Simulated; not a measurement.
An input:

```yaml
crystal:
  lattice:
    - [-2.4909037227, 2.4936859416, 1.3766334741]
    - [2.4936859416, -2.4909037227, 1.3766334741]
    - [2.5031341343, 2.5031341343, -1.3715378351]
  atoms:
    - { symbol: Ge, position: [0.9999145614, 8.54386e-05, 0.0] }
    - { symbol: Ge, position: [0.7500854386, 0.2499145614, 0.5] }
hamiltonian:
  xc: r2scan
  pseudopotentials:
    kind: paw
    paw:
      Ge: "pseudopotentials/Ge.paw"
basis:
  ecutwfc: 500
  fft_grid_basis: typed
kpoints:
  mp_grid: { grid: [14, 14, 10], shift: [0, 0, 0] }
magnetization:
  spin_polarized: false
scf:
  occupations: { method: fermi_dirac, width: 0.1 }
  lower_state_search: "off"
output:
  stress: true
  write_density: true
  write_potential: true
  elf: true
  volumetric_format: npy
```

Terminal output

```
Engine: dft, x86_64-unknown-linux-gnu
Pseudopotentials: kind: paw
Pseudopotential: Ge, paw, valence charge 14, recommended cutoff 500 eV (meta_gga) 
Functional definition: r2SCAN
  parameter k0 = 0.174
  parameter k1 = 0.065
  parameter a1 = 4.9479
  exchange = r2scan_x(k0 = k0, k1 = k1, a1 = a1)
  correlation = r2scan_c
Crystal: 2 atoms, lattice volume = 34.372 Å³
Basis set: ecut = 500 eV, 861 PW (Γ), exchange–correlation on 120×120×120 points (64 copies of the dense FFT grid, shifted against one another)
Bands: 18, of which v1, the nominal top of the filled ones, is band 14 counted from 1 (13 counted from 0)
Symmetry: 4 space group operations
Space group: C2/c (ITA 15), of the structure as read, at distance tolerance 3.3e-5 Å
k-points: 534 of 1960
Non-local potential: Ge, projectors of the file, l = 0: 2, l = 1: 2, l = 2: 3, l = 3: 1
PAW form: soft (Blöchl's): semilocal exchange-correlation on the pseudo side does not see the compensation charge
PAW frozen core: Ge, regenerated for the run's functional (the file was generated under x = pbe(κ = 0.804, μ = 0.2195149727645171), c = pbe(β = 0.06672455060314922))
PAW one-centre angular grid: Ge, 590 points (default); XC on 160 Gauss nodes
Initial density: superposition of atomic densities (neutral atoms: chi_scale 0, normalization atom), corrected by the library's trained network
Initial wavefunctions: pseudopotential atomic-orbital guess
Functional: x = r2scan, c = r2scan; τ floored in thin density (d = 2e-4 eV/Å³)
SCF iter   1: F=-8605.018869 eV  HF=-8604.991279 eV  |F-HF|=2.76e-2  |Δ(HF+E_count)|=         —  Δρ=7.20e-3  dr2=5.66e-3  dr2_τ=2.98e-3  ethr=1.77e-3  ⟨swp⟩=5.2  Hψ=42058  notcnv=0
SCF iter   2: F=-8605.029672 eV  HF=-8605.028640 eV  |F-HF|=1.03e-3  |Δ(HF+E_count)|=   3.74e-2  Δρ=2.86e-3  dr2=1.30e-3  dr2_τ=2.29e-5  ethr=2.02e-5  ⟨swp⟩=2.0  Hψ=25632  notcnv=0
SCF iter   3: F=-8605.029758 eV  HF=-8605.029381 eV  |F-HF|=3.77e-4  |Δ(HF+E_count)|=   7.41e-4  Δρ=1.85e-3  dr2=6.60e-4  dr2_τ=7.11e-6  ethr=4.66e-6  ⟨swp⟩=1.0  Hψ=11748  notcnv=0
SCF iter   4: F=-8605.029826 eV  HF=-8605.029809 eV  |F-HF|=1.73e-5  |Δ(HF+E_count)|=   4.28e-4  Δρ=3.04e-4  dr2=3.49e-5  dr2_τ=2.77e-7  ethr=2.36e-6  ⟨swp⟩=2.0  Hψ=13901  notcnv=0
SCF iter   5: F=-8605.029829 eV  HF=-8605.029828 eV  |F-HF|=7.52e-7  |Δ(HF+E_count)|=   1.96e-5  Δρ=6.61e-5  dr2=1.76e-6  dr2_τ=1.04e-8  ethr=1.25e-7  ⟨swp⟩=2.0  Hψ=11920  notcnv=0
SCF iter   6: F=-8605.029829 eV  HF=-8605.029829 eV  |F-HF|=9.32e-9  |Δ(HF+E_count)|=   9.43e-7  Δρ=9.88e-6  dr2=2.14e-8  dr2_τ=2.38e-10  ethr=3.57e-10  ⟨swp⟩=5.7  Hψ=55172  notcnv=0
SCF 1 converged in 6 iterations: F = -8605.029829 eV  dr2 = 2.14e-8
SCF converged after 6 iterations
Free energy (F): -8605.029829 eV
Harris-Foulkes:  -8605.029829 eV  (|F-HF|=9.32e-9)
Internal energy: -8605.008682 eV  (E = F + TS)
E sigma→0 (E₀):  -8605.019255 eV
Entropy (-TS):   -0.021148 eV (-10.574 meV/atom)
Fermi energy:    12.279735 eV
--- Per-component energies (eV) ---
  E_band       = -209.924380
  E_kinetic    = 223.726063
  E_local      = -4170.934420  (includes V_loc(G=0)·N_el)
  E_nonlocal   = 837.097836
  E_hartree    = 1837.438258
  E_xc         = -139.532816
  E_vxc        = -137.868530  (∫ρ·V_xc dr)
  E_paw        = -4064.742750  (= ΣΔE_a)
  E_vpaw       = -644.619867  (= ΣTr[D̂ρ^β])
  E_aug_tail   = 0.000034  (compensation charges beyond the density's cutoff)
  E_vtau       = 7.802928  (kinetic-family band-sum trace: ∫τ·v_τ [+ j·A + Jᵃ·Aᵃ] dr)
  E_ewald      = -3125.889356
  E_core_change = -2.171532  (= ΣΔE_core)
  E_smearing   = -0.021148  (= −TS)
  E_closure    = -0.000000  (closes the sum)
  Σ components = -8605.029829   (vs F -8605.029829, Δ=0.00e0)
--- Stress (GPa, compression-positive) ---
        7.445072      -0.509788       0.017422
       -0.509788       7.445072       0.017422
        0.017422       0.017422       8.157092
  P = ⅓ Tr σ = 7.6824 GPa (76.824 kbar)
--- Band table (eV; the first three rows and the last of 534) ---
  k-point 0: bands = ["-13.2510", "-13.1769", "-13.1524", "-13.1393", "-13.0078", "-13.0075", "-12.9996", "-12.9992", "-12.9097", "-12.8285", "-2.3507", "8.6501", "9.5325", "9.6322", "15.9150", "20.9505", "20.9829", "21.2008"]
  k-point 1: bands = ["-13.2441", "-13.1787", "-13.1458", "-13.1438", "-13.0109", "-13.0037", "-12.9973", "-12.9964", "-12.9142", "-12.8359", "-2.2266", "7.2039", "9.7690", "10.7103", "16.5292", "19.5119", "20.3766", "21.3189"]
  k-point 2: bands = ["-13.2241", "-13.1830", "-13.1550", "-13.1266", "-13.0217", "-12.9940", "-12.9922", "-12.9882", "-12.9270", "-12.8559", "-1.8544", "5.3709", "10.1772", "11.8511", "17.7009", "18.2541", "19.0452", "21.0181"]
  k-point 533: bands = ["-13.1879", "-13.1879", "-13.0361", "-13.0361", "-13.0073", "-13.0073", "-13.0042", "-13.0042", "-12.9946", "-12.9946", "2.8387", "2.8387", "5.5981", "5.5981", "18.7841", "18.7841", "25.1230", "25.1230"]
```

Launched by

```sh
dft run input.yaml --threads 1 --pin off --max-ram 3584MiB --backend cpu --events-out ev --progress --plain --runs-dir out
```

On 1 thread of Intel(R) Xeon(R) Platinum 8259CL CPU @ 2.50GHz (Skylake/Cascade Lake) (shared host) this took about 54 s of wall time and 54 s of CPU time.
